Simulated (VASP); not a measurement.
# AlAs in VASP 6.6.1, single-point calculation

INCAR

```
ISMEAR = -1
GGA = AM
PREC = Accurate
LREAL = .FALSE.
NELM = 86
NBANDS = 11
LWAVE = .FALSE.
LCHARG = .FALSE.
IBRION = -1
NSW = 0
ENCUT = 520
EDIFF = 1E-7
ISIF = 2
SIGMA = 0.02
LASPH = .TRUE.
```

KPOINTS

```
KPOINTS created by Atomic Simulation Environment
0
Gamma
8 8 8
0 0 0
```

POSCAR

```
Al As
 1.0000000000000000
     0.0000000000000000    2.8389246376999999    2.8957031303999998
     2.8389246376999999    0.0000000000000000    2.8957031303999998
     2.8389246376999999    2.8389246376999999    0.0000000000000000
 Al  As
   1   1
Cartesian
  0.0000000000000000  0.0000000000000000  0.0000000000000000
  1.4194623188499997  1.4194623188499997  1.4478515651999997
```

The recommended PBE PAW datasets give the neutral cell 8 valence electrons.

Command

```
mpirun -np 1 vasp_std
```

OSZICAR

```
N       E                     dE             d eps       ncg     rms          rms(c)
DAV:   1     0.139946106412E+02    0.13995E+02   -0.29563E+03  1298   0.542E+02
DAV:   2    -0.890523462413E+01   -0.22900E+02   -0.21962E+02  1652   0.879E+01
DAV:   3    -0.988588221281E+01   -0.98065E+00   -0.97899E+00  1635   0.182E+01
DAV:   4    -0.989346522532E+01   -0.75830E-02   -0.75826E-02  1518   0.191E+00
DAV:   5    -0.989360712910E+01   -0.14190E-03   -0.14190E-03  1621   0.255E-01    0.321E+00
DAV:   6    -0.968737551727E+01    0.20623E+00   -0.34760E-01  1418   0.211E+00    0.183E+00
DAV:   7    -0.964918517982E+01    0.38190E-01   -0.16507E-01  1508   0.159E+00    0.658E-01
DAV:   8    -0.964968745452E+01   -0.50227E-03   -0.12313E-02  1424   0.521E-01    0.118E-01
DAV:   9    -0.964984343188E+01   -0.15598E-03   -0.48700E-04  1573   0.121E-01    0.641E-02
DAV:  10    -0.965006305039E+01   -0.21962E-03   -0.33591E-04  1417   0.967E-02    0.738E-03
DAV:  11    -0.965006983773E+01   -0.67873E-05   -0.26048E-05  1607   0.230E-02    0.705E-03
DAV:  12    -0.965006991333E+01   -0.75601E-07   -0.24559E-06  1469   0.820E-03    0.248E-03
DAV:  13    -0.965007003436E+01   -0.12103E-06   -0.57685E-07  1577   0.389E-03    0.172E-03
DAV:  14    -0.965007007667E+01   -0.42311E-07   -0.58830E-08  1177   0.108E-03
   1 F= -.96500701E+01 E0= -.96500701E+01  d E =-.283280E-11
```

From OUTCAR

```
k-points           NKPTS =     59   k-points in BZ     NKDIM =     59   number of bands    NBANDS=     11

   NELECT =       8.0000    total number of electrons

   dimension x,y,z NGX =    30 NGY =   30 NGZ =   30
   dimension x,y,z NGXF=    60 NGYF=   60 NGZF=   60

  energy-cutoff  :      520.00
  volume of cell :       46.68
      direct lattice vectors                 reciprocal lattice vectors
     0.000000000  2.838924638  2.895703130    -0.176123027  0.176123027  0.172669634
     2.838924638  0.000000000  2.895703130     0.176123027 -0.176123027  0.172669634
     2.838924638  2.838924638  0.000000000     0.176123027  0.176123027 -0.172669634

 k-points in reciprocal lattice and weights: KPOINTS created by Atomic Simulation Env
   0.00000000  0.00000000  0.00000000       0.002
   0.12500000  0.00000000  0.00000000       0.016
   0.25000000  0.00000000  0.00000000       0.016
   0.37500000 -0.00000000  0.00000000       0.016
   0.50000000  0.00000000  0.00000000       0.008
   0.12500000  0.12500000  0.00000000       0.004
   0.25000000  0.12500000  0.00000000       0.016
   0.37500000  0.12500000  0.00000000       0.016
   ...

 E-fermi :   4.0638

 k-point     1 :       0.0000    0.0000    0.0000
  band No.  band energies     occupation
      1      -8.0957      2.00000
      2       3.5466      2.00000
      3       3.6454      2.00000
      4       3.6454      2.00000
      5       5.4274      0.00000
      6       7.8163      0.00000
      7       7.8163      0.00000
      8       7.8473      0.00000
      9      12.3258      0.00000
     10      12.3599      0.00000
     11      12.7113      0.00000

 k-point     2 :       0.1250    0.0000    0.0000
  band No.  band energies     occupation
      1      -7.9484      2.00000
      2       2.1832      2.00000
      3       3.4141      2.00000
      4       3.4968      2.00000
      5       6.2168      0.00000
      6       8.0833      0.00000
      7       8.0955      0.00000
      8       8.2218      0.00000
      9      11.8040      0.00000
     10      12.0790      0.00000
     11      13.0480      0.00000

 k-point     3 :       0.2500    0.0000    0.0000
  band No.  band energies     occupation
      1      -7.5406      2.00000
      2       0.2723      2.00000
      3       3.0850      2.00000
      4       3.2033      2.00000
      5       6.0886      0.00000
      6       8.4068      0.00000
      7       8.4751      0.00000
      8       9.8792      0.00000
      9      11.7930      0.00000
     10      11.8805      0.00000
     11      12.9041      0.00000

 k-point     4 :       0.3750   -0.0000    0.0000
  band No.  band energies     occupation
      1      -7.0168      2.00000
      2      -1.2277      2.00000
      3       2.8218      2.00000
      4       2.9691      2.00000
      5       5.7563      0.00000
      6       8.2820      0.00000
      7       8.4156      0.00000
      8      11.1900      0.00000
      9      13.0238      0.00000
     10      13.0518      0.00000
     11      13.2733      0.00000

 k-point     5 :       0.5000    0.0000    0.0000
  band No.  band energies     occupation
      1      -6.7396      2.00000
      2      -1.8391      2.00000
      3       2.7260      2.00000
      4       2.8842      2.00000
      5       5.6288      0.00000
      6       8.1693      0.00000
      7       8.3139      0.00000
      8      11.2639      0.00000
      9      14.5124      0.00000
     10      14.9108      0.00000
     11      15.1212      0.00000

 ...

  Total       -0.1821103     -0.1821103     -0.5128774      0.0000000      0.0000000     -0.0000000
  in kB       -6.2510556     -6.2510556    -17.6048533      0.0000000      0.0000000     -0.0000000
  external PRESSURE =     -10.0356548 kB  Pullay stress =       0.0000000 kB

 POSITION                                       TOTAL-FORCE (eV/Angst)
 -----------------------------------------------------------------------------------
      0.00000      0.00000      0.00000         0.000000      0.000000      0.000000
      1.41946      1.41946      1.44785        -0.000000     -0.000000     -0.000000
 -----------------------------------------------------------------------------------
    total drift:                               -0.000000     -0.000000     -0.000000

  FREE ENERGIE OF THE ION-ELECTRON SYSTEM (eV)
  ---------------------------------------------------
  free  energy   TOTEN  =        -9.6500700767 eV

  energy  without entropy=       -9.6500700767  energy(sigma->0) =       -9.65007008
```

It converged. Results: gap between bands v and c on the k mesh 1.38 eV; least direct gap on the k mesh 1.78 eV; pressure -1.0 GPa. Band v is the last that the valence electrons fill when counted band by band, and c is the next.

On sound settings PBE gives a gap of 1.42 eV on its mesh and a pressure of 0.6 GPa for the intended cell.

The run took about 28 s on one core of a shared host (Intel Xeon Platinum 8488C) and held 0.18 GiB at most.
